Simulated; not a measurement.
Rh, omega (AlB2-type): geometry optimisation

Method: DFT, PBE, plane waves (420 eV) with PAW, scalar-relativistic.

k-point mesh 9×9×12, Fermi-Dirac smearing 0.1 eV, no spin polarisation. Cell and atoms relax.

Starting structure:

```xyz
3
Lattice="4.2674 0.0000 0.0000 -2.1337 3.6957 0.0000 0.0000 0.0000 2.6159" Properties=species:S:1:pos:R:3 pbc="T T T"
Rh    0.0000    0.0000    0.0000
Rh    0.0000    2.4638    1.3080
Rh    2.1337    1.2319    1.3080
```

Task: The pressure at the start is 13.7 GPa. By how much does the volume change?

Result: From 13.75 to 14.47 Å³ per atom, 5.2 %. The final cell has a = 4.339 Å, c = 2.663 Å (c/a = 0.614).

Task: How much energy does the relaxation gain?

Result: 29.1 meV per atom.

Cost: the PBE relaxation behind this (3 atoms in its input) took 43 s on one thread (processor not recorded). The program was a development build.
